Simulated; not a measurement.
The elements of this relaxed trial crystal are hidden behind letters.

```
lattice vectors (Å)
   4.5682    0.0000    0.0000
  -2.2841    3.9561    0.0000
   0.0000    0.0000    4.1979
fractional positions
X 0.3333 0.6667 0.5000
Z 0.0000 0.0000 0.0000
```

Method: DFT PBE, scalar-relativistic, plane waves, PAW. The final run on the 2-atom cell used 420 eV, a Γ-centred 12×12×14 mesh, 0.10 eV smearing and no spin polarisation.

* Space group: P-6m2 (No. 187)
* Conventional cell: a = 4.568 Å, c = 4.198 Å
* Volume per atom: 37.93 Å³
* Density: 7.61 g/cm³
* Formation energy: −0.86 eV/atom
* Gap on the 12×12×14 mesh of the 2-atom cell: 0 eV (the bands meet within 0.015 eV)

Energies are uncorrected and count from the elements' standard states at the same level.

Q: X is a lanthanide and Z is a p-block element of period 6. Which elements are they?

A: X = La, Z = Bi, so the formula is LaBi, here in the tungsten carbide type. Density times volume gives a mean mass of 7.61 × 37.93/1.6605 = 173.8 u per atom, and this set has 173.9 u. La has 6 Bi at 3.37 Å and 2 La at 4.20 Å; around Bi lie 6 La at 3.37 Å. Other sets within the hints have nearly the same mass, so mass alone doesn't settle it; this one was computed.

Spin–orbit coupling, which can matter for Bi, is left out. The zero gap may come from the functional, which often closes small gaps, or the cell may be a true semimetal. A structure relaxed within its symmetry needn't be a true minimum.

Wall times with 2 atoms in the input, where recorded: PBE single point, 5.4 s; PBE cell relaxation (2 runs), 97 s to 2.7 min each. They ran on one thread of Arm Neoverse N1. Launch command: `dft run input.yaml --threads 1 --pin off --max-ram 2560MiB --backend cpu --events-out ev --progress --plain --runs-dir out`. The times give a sense of scale, and aren't a controlled comparison. The hosts were shared, so the times are rough. The program was a development build.
